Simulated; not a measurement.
```yaml
crystal:
  lattice:
    - [2.0870900562, 1.2049820058, 6.9892447389]
    - [-2.0870900562, 1.2049820058, 6.9892447389]
    - [0.0, -2.4099640116, 6.9892447389]
  atoms:
    - { symbol: Na, position: [0.5, 0.5, 0.5] }
    - { symbol: Tb, position: [0.0, 0.0, 0.0] }
    - { symbol: Se, position: [0.2568105486, 0.2568105486, 0.2568105486] }
    - { symbol: Se, position: [0.7431894514, 0.7431894514, 0.7431894514] }
basis:
  ecutwfc: 420
  ecutrho_ratio: 4
kpoints:
  mp_grid: { grid: [10, 10, 10] }
hamiltonian:
  xc: pbe
scf:
  occupations: { method: gaussian, width: 0.05 }
output:
  forces: true
  stress: true
  eigenvalues: true
```

Task: What does this input ask for?

Result: It asks for a single-point calculation of NaTbSe2 with PBE (scalar-relativistic), a cutoff of 420 eV (density cutoff 4 times that), a Γ-centred 10×10×10 mesh and Gaussian smearing of 0.05 eV, without spin polarisation. Forces, stress and eigenvalues are wanted.

Task: How large is the problem?

Result: 60 valence electrons, 2033 plane waves at Γ, 12 symmetry operations and 116 irreducible k-points; it took 23 SCF iterations in all.

Launched as:
```sh
dft run input.yaml --threads 2 --pin off --max-ram 2662MiB --backend cpu --events-out ev --progress --plain --runs-dir out
```

Task: About how long does the run take on 2 threads of Arm Neoverse V1 (shared host), and how much memory does it need?

Result: About 27 s, with a peak of 0.61 GiB.

This is a trial structure made by placing the elements on a prototype's sites, so it needn't be the stable form.

This is a comparison run: without spin polarisation an open f shell isn't in its ground state, so the input isn't a model for production.
